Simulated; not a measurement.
The elements of this relaxed trial crystal are hidden behind letters.

```
lattice vectors (Å)
   3.3316    0.0000    0.0000
  -1.6658    2.8853    0.0000
   0.0000    0.0000    4.2887
fractional positions
X 0.0000 0.0000 0.5000
Z 0.6667 0.3333 0.0000
```

Level of theory: DFT PBE, scalar-relativistic, plane waves, PAW. Cutoff 420 eV, Γ-centred 18×18×12 mesh (2-atom cell), Gaussian smearing of 0.10 eV, no spin polarisation.

- Space group: P-6m2 (No. 187)
- Conventional cell: a = 3.332 Å, c = 4.289 Å
- Volume per atom: 20.61 Å³
- Density: 8.36 g/cm³
- Energy over the elements: −0.27 eV/atom
- Gap on the 18×18×12 mesh of the 2-atom cell: 0 eV (a metal)

Energies are uncorrected and count from the elements' standard states at the same level.

Question: X is an s-block element of period 2 and Z is a d-block element of period 6. Which elements are they?

Answer: X = Li, Z = Hg, so the formula is LiHg. Density times volume gives a mean mass of 8.36 × 20.61/1.6605 = 103.8 u per atom, and this set has 103.8 u. Among the elements that the hints allow, only these give it. Li has 6 Hg at 2.88 Å and 6 Li at 3.33 Å; Hg has 6 Li at 2.88 Å and 6 Hg at 3.33 Å.

These runs have no spin–orbit coupling, which can matter for Hg. Symmetry constrained the relaxation, so the result can be a saddle point.

Wall times with 2 atoms in the input, where recorded: PBE single point, 1.2 s; PBE cell relaxation (2 runs), 7.2 s to 1.8 min each. They ran on one thread of Arm Neoverse V1. The times give a sense of scale, and aren't a controlled comparison. The hosts were shared, and the program was a development build.
